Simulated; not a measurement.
# Relaxing silver (bcc)

These are results of DFT, PBEsol, plane waves (420 eV) with PAW, scalar-relativistic, not measurements. The PAW files were generated under PBE, with cores re-solved for the functional.

k-point mesh 14×14×14, Fermi-Dirac smearing 0.1 eV, no spin polarisation. Cell and atoms relax.

Starting structure:

```yaml
crystal:
  lattice:
    - [-1.62161, 1.62161, 1.62161]
    - [1.62161, -1.62161, 1.62161]
    - [1.62161, 1.62161, -1.62161]
  atoms:
    - { symbol: Ag, position: [0.00000, 0.00000, 0.00000] }
```

**Question.** What cell does the relaxation end in?

**Answer.** Im-3m with a = 3.226 Å; 16.78 Å³ per atom against 17.06 at the start (-1.6 %).

**Question.** How much energy does the relaxation gain?

**Answer.** 1.5 meV per atom.

The PBEsol relaxation behind this took 3.4 s of wall time on 2 threads (processor not recorded). The program was a development build.
